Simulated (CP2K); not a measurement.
FeO:

```
Fe O
1.0
     5.80581    0.00000    0.00000
    -1.45145    2.51399    0.00000
     0.00000    0.00000    2.83309
Fe O
2 2
Direct
  0.00000 0.00000 0.00000
  0.50000 0.00000 0.00000
  0.33333 0.33333 0.50000
  0.83333 0.33333 0.50000
```

The cell comes from a database or a generator and needn't be the stable form of this composition.

Base run:

| Property | Result |
| --- | --- |
| Program | CP2K 2026.2 |
| Functional | LDA |
| Potentials or basis | GTH_POTENTIALS Fe GTH-PADE-q16, O GTH-PADE-q6; DZVP-MOLOPT-PBE-GTH basis |
| Density cutoff | 8163 eV |
| k mesh | 8 × 8 × 7 |
| Occupations | fermi-dirac, width 0.05 eV |
| Spin | collinear spin, antiferromagnetic start |
| Starting moments | [4.0, -4.0, 0.0, 0.0] μB |

Its results: band gap on the k mesh none (metal or under the smearing width); pressure -25.3 GPa; net moment 0.00 μB per cell.

Q: The run is repeated on the same cell with these changes: spin from collinear spin, antiferromagnetic start to collinear spin, zero start; moments at the start from [4.0, -4.0, 0.0, 0.0] to [0.0, 0.0, 0.0, 0.0]. What comes out?

A: Band gap on the k mesh none (metal or under the smearing width); pressure -41.9 GPa; net moment 0.00 μB per cell.

Caveats: the basis of atomic orbitals isn't converged, which shifts pressures, moduli and gaps; semilocal functionals often make such compounds metallic where correlation or magnetic order opens a gap, which also shifts bond lengths; the pressure on the cell as given is tens of GPa (some runs).

Run times: of two timed runs behind this (LDA single point; inputs of 4 atoms), the shorter took 3.2 min of wall time and the longer 3.6 min, on one thread of Arm Neoverse V1. Launch command: `OMP_NUM_THREADS=1 cp2k.psmp -i feo_scf.inp -o feo_scf.out`. The hosts were shared with other jobs, which can slow a run.
